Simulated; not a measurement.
Steps from a short run of molecular dynamics on a 2×2×2 supercell (16 atoms) of GaP (CsCl type), relaxed with r2SCAN; forces from PBEsol, 2×2×2 mesh, Fermi-Dirac smearing of 0.039 eV, constant energy and volume (NVE), started at 450 K. Classical nuclei, no spin polarisation; a few dozen steps show the first response, not equilibrium. The structure comes from a prototype and may be hypothetical.

Cell vectors in Å:
```
6.3729 0.0000 0.0000
0.0000 6.3729 0.0000
0.0000 0.0000 6.3729
```

Q: At 6 fs the positions in Å are
```
Ga  -0.002   0.006  -0.011
P    1.584   1.581   1.604
Ga   0.015   0.009   3.177
P    1.564   1.576   4.776
Ga   0.024   3.185   0.001
P    1.610   4.789   1.588
Ga  -0.006   3.203   3.179
P    1.574   4.757   4.784
Ga   3.204   0.004  -0.002
P    4.752   1.573   1.567
Ga   3.206  -0.004   3.199
P    4.770   1.569   4.829
Ga   3.160   3.179  -0.013
P    4.791   4.774   1.608
Ga   3.197   3.195   3.187
P    4.730   4.802   4.800
```
What are the forces, and how far does the free energy (smearing included) lie above that of step 0, with the atoms on their sites?

A: 0.5 meV an atom; forces in eV/Å:
```
Ga   0.054  -0.078   0.030
P    0.018  -0.011  -0.066
Ga  -0.051  -0.017   0.013
P    0.126  -0.104   0.034
Ga  -0.118   0.026   0.013
P    0.125   0.124  -0.099
Ga  -0.039  -0.041   0.039
P   -0.047   0.076   0.026
Ga  -0.150  -0.052   0.052
P   -0.028  -0.022   0.022
Ga  -0.046   0.036  -0.012
P    0.029   0.094  -0.075
Ga   0.062   0.013   0.034
P    0.077   0.012  -0.084
Ga  -0.017  -0.076   0.000
P    0.006   0.020   0.074
```

Q: At 12 fs the positions in Å are
```
Ga  -0.004   0.012  -0.023
P    1.575   1.569   1.614
Ga   0.030   0.018   3.167
P    1.536   1.558   4.773
Ga   0.048   3.184   0.002
P    1.628   4.800   1.581
Ga  -0.013   3.219   3.172
P    1.554   4.735   4.788
Ga   3.220   0.007  -0.003
P    4.724   1.553   1.541
Ga   3.226  -0.008   3.212
P    4.761   1.546   4.878
Ga   3.134   3.172  -0.025
P    4.804   4.768   1.623
Ga   3.208   3.203   3.187
P    4.680   4.824   4.821
```
What are the forces, and how far does the free energy (smearing included) lie above that of step 0, with the atoms on their sites?

A: 2.0 meV an atom; forces in eV/Å:
```
Ga   0.107  -0.167   0.069
P    0.034  -0.001  -0.125
Ga  -0.110  -0.045   0.008
P    0.258  -0.197   0.059
Ga  -0.238   0.052   0.043
P    0.244   0.228  -0.184
Ga  -0.063  -0.068   0.058
P   -0.103   0.131   0.033
Ga  -0.326  -0.123   0.132
P   -0.046  -0.018   0.068
Ga  -0.088   0.071  -0.041
P    0.059   0.220  -0.161
Ga   0.125   0.025   0.069
P    0.160   0.021  -0.152
Ga  -0.025  -0.138  -0.007
P    0.010   0.010   0.132
```

Q: At 24 fs the positions in Å are
```
Ga  -0.007   0.020  -0.044
P    1.558   1.546   1.629
Ga   0.058   0.036   3.147
P    1.490   1.514   4.769
Ga   0.091   3.184   0.004
P    1.673   4.831   1.561
Ga  -0.027   3.250   3.159
P    1.509   4.696   4.798
Ga   3.248   0.011  -0.003
P    4.667   1.512   1.492
Ga   3.263  -0.015   3.237
P    4.745   1.508   4.969
Ga   3.084   3.159  -0.050
P    4.835   4.757   1.645
Ga   3.228   3.217   3.188
P    4.580   4.869   4.869
```
What are the forces, and how far does the free energy (smearing included) lie above that of step 0, with the atoms on their sites?

A: 7.1 meV an atom; forces in eV/Å:
```
Ga   0.180  -0.359   0.161
P    0.031   0.102  -0.201
Ga  -0.239  -0.133  -0.041
P    0.528  -0.321   0.075
Ga  -0.458   0.083   0.133
P    0.430   0.346  -0.293
Ga  -0.066  -0.102   0.064
P   -0.262   0.142  -0.042
Ga  -0.733  -0.280   0.350
P   -0.024   0.088   0.233
Ga  -0.160   0.130  -0.134
P    0.160   0.566  -0.338
Ga   0.242   0.049   0.138
P    0.341   0.027  -0.221
Ga  -0.021  -0.214  -0.037
P    0.050  -0.123   0.153
```

Q: At 30 fs positions (Å), velocities (Å/fs) and forces (eV/Å) are
```
Ga -0.0066  0.0214 -0.0533    0.0001  0.0001 -0.0015    0.1839 -0.4428  0.2064
P   1.5502  1.5356  1.6340   -0.0013 -0.0016  0.0005    0.0043  0.1848 -0.2229
Ga  0.0700  0.0439  3.1375    0.0019  0.0012 -0.0017   -0.3023 -0.1872 -0.0753
P   1.4759  1.4870  4.7688   -0.0019 -0.0048  0.0000    0.6555 -0.3433  0.0764
Ga  0.1090  3.1836  0.0061    0.0028  0.0001  0.0004   -0.5546  0.0727  0.1838
P   1.7021  4.8515  1.5461    0.0053  0.0038 -0.0027    0.4891  0.3653 -0.3099
Ga -0.0351  3.2646  3.1528   -0.0013  0.0024 -0.0010   -0.0424 -0.1171  0.0662
P   1.4833  4.6783  4.8027   -0.0047 -0.0028  0.0007   -0.3525  0.1121 -0.1151
Ga  3.2566  0.0113 -0.0013    0.0011 -0.0001  0.0005   -0.9413 -0.3298  0.4617
P   4.6383  1.4921  1.4708   -0.0048 -0.0031 -0.0032    0.0207  0.1713  0.3155
Ga  3.2812 -0.0170  3.2480    0.0029 -0.0003  0.0018   -0.1914  0.1470 -0.1849
P   4.7393  1.4984  5.0095   -0.0007 -0.0010  0.0064    0.2334  0.7369 -0.3893
Ga  3.0613  3.1523 -0.0607   -0.0038 -0.0011 -0.0018    0.2906  0.0569  0.1640
P   4.8556  4.7514  1.6531    0.0038 -0.0008  0.0011    0.4274  0.0277 -0.2197
Ga  3.2386  3.2223  3.1885    0.0017  0.0008  0.0000   -0.0210 -0.2192 -0.0558
P   4.5311  4.8898  4.8950   -0.0081  0.0033  0.0045    0.1005 -0.2354  0.0989
```
Where are the atoms one step (3 fs) later, and what forces do they feel?

A:
```
Ga -0.0062  0.0214 -0.0577    0.1717 -0.4729  0.2285
P   1.5463  1.5311  1.6353   -0.0141  0.2270 -0.2307
Ga  0.0755  0.0475  3.1324   -0.3302 -0.2137 -0.0938
P   1.4712  1.4721  4.7687    0.7143 -0.3413  0.0757
Ga  0.1172  3.1838  0.0075   -0.6016  0.0558  0.2103
P   1.7188  4.8634  1.5374    0.5098  0.3697 -0.3053
Ga -0.0390  3.2717  3.1499   -0.0240 -0.1254  0.0698
P   1.4688  4.6702  4.8045   -0.3905  0.0916 -0.1571
Ga  3.2593  0.0108  0.0006   -1.0369 -0.3356  0.5082
P   4.6238  1.4831  1.4616    0.0538  0.2163  0.3322
Ga  3.2897 -0.0179  3.2534   -0.2088  0.1503 -0.2073
P   4.7374  1.4963  5.0281    0.2687  0.8071 -0.3817
Ga  3.0502  3.1491 -0.0660    0.3142  0.0567  0.1725
P   4.8678  4.7489  1.6561    0.4660  0.0231 -0.2098
Ga  3.2437  3.2246  3.1885   -0.0239 -0.2115 -0.0663
P   4.5069  4.8993  4.9085    0.1316 -0.2972  0.0548
```
The temperature goes from 372.5 to 366.7 K.

Q: At 96 fs the positions in Å are
```
Ga   0.010  -0.086  -0.088
P    1.275   1.850   1.575
Ga   0.101   0.060   3.002
P    1.898   1.005   4.816
Ga   0.090   3.155   0.126
P    2.186   4.957   1.600
Ga  -0.066   3.288   3.128
P    0.950   4.577   4.692
Ga   3.086   0.046   0.064
P    4.418   1.533   1.422
Ga   3.392   0.005   3.309
P    4.992   1.888   5.315
Ga   2.896   3.104  -0.120
P    5.448   4.780   1.497
Ga   3.303   3.232   3.140
P    4.176   4.768   4.989
```
What are the forces, and how far does the free energy (smearing included) lie above that of step 0, with the atoms on their sites?

A: -60.5 meV an atom; forces in eV/Å:
```
Ga  -0.010   0.784  -0.531
P    0.047  -0.805   1.181
Ga   0.101   0.423   0.253
P   -1.089   1.778  -0.692
Ga   0.037   0.700  -0.596
P    0.441  -0.634   0.669
Ga  -0.369  -1.224  -0.137
P    0.496   0.532   0.809
Ga   0.856  -0.490   0.663
P   -0.193  -0.006   0.536
Ga   0.505  -0.151  -0.628
P   -0.101  -1.120  -0.805
Ga  -0.239   0.090  -0.023
P   -0.669   0.270   0.139
Ga  -0.127  -0.152  -0.199
P    0.314   0.005  -0.637
```

Q: At 114 fs the positions in Å are
```
Ga   0.013  -0.090  -0.116
P    1.143   1.963   1.679
Ga   0.101   0.076   2.978
P    2.008   1.041   4.768
Ga   0.051   3.169   0.150
P    2.322   4.791   1.823
Ga  -0.075   3.192   3.131
P    0.831   4.629   4.718
Ga   3.065   0.077   0.077
P    4.350   1.600   1.492
Ga   3.431   0.013   3.288
P    5.124   1.927   5.300
Ga   2.848   3.100  -0.126
P    5.582   4.850   1.416
Ga   3.301   3.218   3.106
P    4.153   4.668   4.874
```
What are the forces, and how far does the free energy (smearing included) lie above that of step 0, with the atoms on their sites?

A: -37.6 meV an atom; forces in eV/Å:
```
Ga   0.175   1.596  -0.979
P    1.161  -2.177   0.723
Ga   0.092   0.283   0.452
P   -1.296   1.912  -0.555
Ga   0.579   1.039  -0.659
P   -0.247   1.494  -1.610
Ga  -1.013   0.066   0.830
P    0.432   0.299   0.166
Ga   0.719  -1.314   1.452
P   -0.404  -0.141   0.565
Ga   0.783  -0.139  -0.638
P   -0.491  -1.834  -1.657
Ga  -0.025   0.177  -0.112
P   -1.280  -0.201   1.548
Ga   0.542  -1.126   0.458
P    0.274   0.065   0.015
```

Run time: the PBEsol dynamics run behind this (16 atoms in its input) took 84 s of wall time on 4 threads of Arm Neoverse V2, with a peak memory of 0.93 GiB. Launch command: `dft run input.yaml --threads 4 --pin off --max-ram 3686MiB --backend cpu --events-out ev --progress --plain --runs-dir out`. The host was shared, and the program was a development build.
